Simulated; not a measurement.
NbC: from a first guess to the relaxed zincblende type

First guess:

```xyz
2
Lattice="0.0000 2.3883 2.3883 2.3883 0.0000 2.3883 2.3883 2.3883 0.0000" Properties=species:S:1:pos:R:3 pbc="T T T"
Nb    0.0000    0.0000    0.0000
C     1.1942    1.1942    1.1942
```

These are results of an electronic-structure code, DFT, PBE, PAW with the program's default frozen-core files, scalar-relativistic, not measurements.

Cell and atoms relax within the symmetry of the start on a 12×12×12 k mesh with 0.05 eV Fermi–Dirac smearing.

The start is built from a prototype, known or not as a phase of this compound; the cutoff is 420 eV.

Spin polarisation is left out, and whether a magnetic state lies lower isn't shown here.

Q: What is the pressure of the first guess?

A: 8.75 GPa.

Q: What does it relax to?

A: a = 4.840 Å, b = 4.840 Å, c = 4.840 Å, α = 90.00°, β = 90.00°, γ = 90.00° (conventional cell), 14.17 Å³ per atom:
```xyz
2
Lattice="0.0000 2.4198 2.4198 2.4198 0.0000 2.4198 2.4198 2.4198 0.0000" Properties=species:S:1:pos:R:3 pbc="T T T"
Nb    0.0000    0.0000    0.0000
C     1.2099    1.2099    1.2099
```

Q: How much energy does the relaxation release?

A: 14 meV/atom.

The run behind this (2 atoms in its input) took 16 s on one thread (processor not recorded). The program was a development build.
